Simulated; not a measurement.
# BeH$_{2}$ (Cc) at 3 levels of theory

One geometry, relaxed with PBE; plane waves with PAW potentials, scalar-relativistic. No spin polarisation. Gaps are the least over mesh and band path; pressure is positive in compression.

```yaml
crystal:
  lattice:
    - [3.49436, -2.10451, -0.00102]
    - [3.49436, 2.10451, -0.00102]
    - [-2.27401, 0.00000, 6.73145]
  atoms:
    - { symbol: Be, position: [0.70735, 0.29136, 0.75039] }
    - { symbol: Be, position: [0.29136, 0.70735, 0.25039] }
    - { symbol: Be, position: [0.34407, 0.90388, 0.62528] }
    - { symbol: Be, position: [0.90388, 0.34407, 0.12528] }
    - { symbol: H, position: [0.61498, 0.00821, 0.77354] }
    - { symbol: H, position: [0.00821, 0.61498, 0.27354] }
    - { symbol: H, position: [0.85996, 0.44459, 0.93989] }
    - { symbol: H, position: [0.44459, 0.85996, 0.43989] }
    - { symbol: H, position: [0.96195, 0.17896, 0.61715] }
    - { symbol: H, position: [0.57389, 0.36056, 0.16875] }
    - { symbol: H, position: [0.36056, 0.57389, 0.66875] }
    - { symbol: H, position: [0.17896, 0.96195, 0.11715] }
```

```tsv
level	cutoff (eV)	k mesh	gap (eV)	pressure (GPa)
PBE	420	6×6×4	5.19	0.0
r2SCAN	500	6×6×4	5.64	-0.8
PBEsol	420	6×6×4	4.94	-0.7
```

It was reached by relaxing an invented guess, and it needn't be the stable form of this composition.

Wall time of the runs with 12 atoms in the input, where recorded: PBE cell relaxation, 33 s; PBEsol single point, 77 s; PBE single point, 79 s; r2SCAN single point, 2.7 min. They ran on one thread of Arm Neoverse V1. Each time covers all that its run computed. The hosts were shared, and the program was a development build.
